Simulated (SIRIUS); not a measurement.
## RuN: single point with PBE

RuN:

```
Ru N
1.0
     0.00000    2.25483    2.25483
     2.25483    0.00000    2.25483
     2.25483    2.25483    0.00000
Ru N
1 1
Direct
  0.50538 0.49032 0.49995
  0.00540 0.00823 0.00034
```

The cell comes from a database or a generator and needn't be the stable form of this composition.

The cell isn't the ideal one: atoms moved at random, drawn with an rms of 0.05 Å.

```
Program             : SIRIUS 7.10.0
Task                : single point
Functional          : PBE
Potentials or basis : PseudoDojo 0.4.1 PBE standard (scalar relativistic)
Cutoff              : 1152 eV
Density cutoff      : 4606 eV
k mesh              : 10 × 10 × 10
Occupations         : fermi-dirac, width 0.05 eV
Spin                : no spin polarisation
```

```yaml
Pressure: -29.7 GPa
Largest_force: 0.501 eV/Å
Band_gap_on_the_k_mesh: none (metal or under the smearing width)
```

Forces on the atoms (eV/Å):
```
Ru  -0.357 -0.008 -0.350
N    0.358  0.008  0.350
```

It took 7.2 min on 1 thread of Arm Neoverse V1, with other jobs on the host, peak memory 1.7 GiB.
